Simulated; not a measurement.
Computed with an electronic-structure code, DFT PBE, scalar-relativistic, plane waves, PAW. Settings: cutoff 420 eV, Γ-centred meshes spaced at most about 0.3 Å⁻¹, and about 0.25 Å⁻¹ or finer for metals (2π included), Gaussian smearing. No spin polarisation.

These are static total energies at zero pressure.

Two forms of InGe₂O₂ were relaxed alike.

A.

```cif
data_structure
_symmetry_space_group_name_H-M 'P4/mmm'
_symmetry_Int_Tables_number 123
_cell_length_a 3.1687
_cell_length_b 3.1687
_cell_length_c 9.5865
_cell_angle_alpha 90.000
_cell_angle_beta 90.000
_cell_angle_gamma 90.000
_cell_volume 96.25
loop_
_atom_site_label
_atom_site_type_symbol
_atom_site_symmetry_multiplicity
_atom_site_Wyckoff_symbol
_atom_site_fract_x
_atom_site_fract_y
_atom_site_fract_z
_atom_site_occupancy
In1 In 1 d 0.50000 0.50000 0.50000 1
Ge1 Ge 2 g 0.00000 0.00000 0.87433 1
O1 O 1 b 0.00000 0.00000 0.50000 1
O2 O 1 c 0.50000 0.50000 0.00000 1
```

B.

```cif
data_structure
_symmetry_space_group_name_H-M 'P4/mmm'
_symmetry_Int_Tables_number 123
_cell_length_a 4.3647
_cell_length_b 4.3647
_cell_length_c 5.5908
_cell_angle_alpha 90.000
_cell_angle_beta 90.000
_cell_angle_gamma 90.000
_cell_volume 106.51
loop_
_atom_site_label
_atom_site_type_symbol
_atom_site_symmetry_multiplicity
_atom_site_Wyckoff_symbol
_atom_site_fract_x
_atom_site_fract_y
_atom_site_fract_z
_atom_site_occupancy
In1 In 1 b 0.00000 0.00000 0.50000 1
Ge1 Ge 1 a 0.00000 0.00000 0.00000 1
Ge2 Ge 1 c 0.50000 0.50000 0.00000 1
O1 O 2 f 0.50000 0.00000 0.00000 1
```

Question: Which form is favoured at zero pressure, and by what margin per atom?

Answer: B is lower, by 138 meV/atom. A has space group P4/mmm (No. 123), 19.3 Å³/atom and no gap on its mesh; B has space group P4/mmm (No. 123), 21.3 Å³/atom and no gap. The shortest distance is 2.24 Å (In–O) in A and 2.18 Å (Ge–O) in B. A holds Ge–Ge pairs (shortest 2.41 Å); in B the shortest Ge–Ge distance is 3.09 Å. In A, In is surrounded by 4 O at 2.24 Å; Ge has 1 Ge at 2.41 Å and 4 O at 2.54 Å; O on its first site is surrounded by 4 In at 2.24 Å; 1 more site not described. In B, around In lie 2 Ge at 2.80 Å; around Ge on its first site lie 4 O at 2.18 Å and 2 In at 2.80 Å; O is surrounded by 4 Ge at 2.18 Å; 1 more site not described. Both come from invented guesses. The lowest form computed isn't among them: it has space group P-3m1 (No. 164), 19.4 Å³/atom and lies 0.35 eV/atom below the best shown.

No dispersion correction is applied, so the spacing and binding between layers, chains or molecules are poorly described (P4/mmm at 19.3 Å³/atom), and this can change margins and order among such cells. In P4/mmm at 19.3 Å³/atom, P4/mmm at 21.3 Å³/atom an odd number of electrons in the primitive cell allows no gap without spin; a larger cell or a magnetic state could open one. Cells relaxed within their symmetry can be saddle points. Some structure types and database cells were kept out of the candidates from the start, so a known form may be missing.
